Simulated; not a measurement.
The elements of this relaxed trial crystal are hidden behind letters.

```
lattice vectors (Å)
   2.2088   -2.1853    0.0000
   2.2088    2.1853    0.0000
  -0.7096    0.0000    9.9781
fractional positions
X 0.0000 0.0000 0.5000
X 0.0000 0.0000 0.0000
X 0.5422 0.4578 0.7500
X 0.4578 0.5422 0.2500
Z 0.4744 0.0652 0.3693
Z 0.9348 0.5256 0.1307
Z 0.5256 0.9348 0.6307
Z 0.0652 0.4744 0.8693
```

Method: DFT PBE, scalar-relativistic, plane waves, PAW. Plane waves to 420 eV, a 12×12×4 mesh through Γ for the 8-atom cell and 0.10 eV Gaussian smearing; no spin polarisation.

```
Space group                                : C2/c (No. 15)
Conventional cell                          : a = 4.418 Å, b = 4.371 Å, c = 10.003 Å, β = 94.1°
Volume per atom                            : 12.04 Å³
Density                                    : 5.77 g/cm³
Energy over the elements                   : −0.02 eV/atom
Gap on the 12×12×4 mesh of the 8-atom cell : 0 eV (the bands overlap slightly)
```

Energies are uncorrected and count from the elements' standard states at the same level.

Q: X is a p-block element of period 4 and Z is a p-block element of period 2. Which elements are they?

A: X = Ga, Z = N, so the formula is GaN. Density times volume gives a mean mass of 5.77 × 12.04/1.6605 = 41.8 u per atom, and this set has 41.9 u. Ga on a site of symmetry -1 is surrounded by 4 N at 2.04–2.05 Å; Ga on a site of symmetry 2 has 4 N at 1.95–1.97 Å; around N lie 4 Ga at 1.95–2.05 Å. Other sets within the hints have nearly the same mass, so mass alone doesn't settle it; this one was computed.

The zero gap may come from the functional, which often closes small gaps. Symmetry constrained the relaxation, so the result can be a saddle point. Another cell of GaN relaxed alike, in F-43m, lies 0.41 eV/atom lower, so this cell isn't the stable form at this level.

Wall times, where recorded: PBE single point (3 runs, 8 atoms), 4.8 to 28 s each; PBE cell relaxation (3 runs, 2 to 8 atoms), 3.4 s to 4.9 min each. They ran on one thread of Arm Neoverse V1 or Arm Neoverse V2. Launch command: `dft run input.yaml --threads 1 --pin off --max-ram 2560MiB --backend cpu --events-out ev --progress --plain --runs-dir out`. This isn't a like-for-like benchmark. The hosts were shared, and the program was a development build.
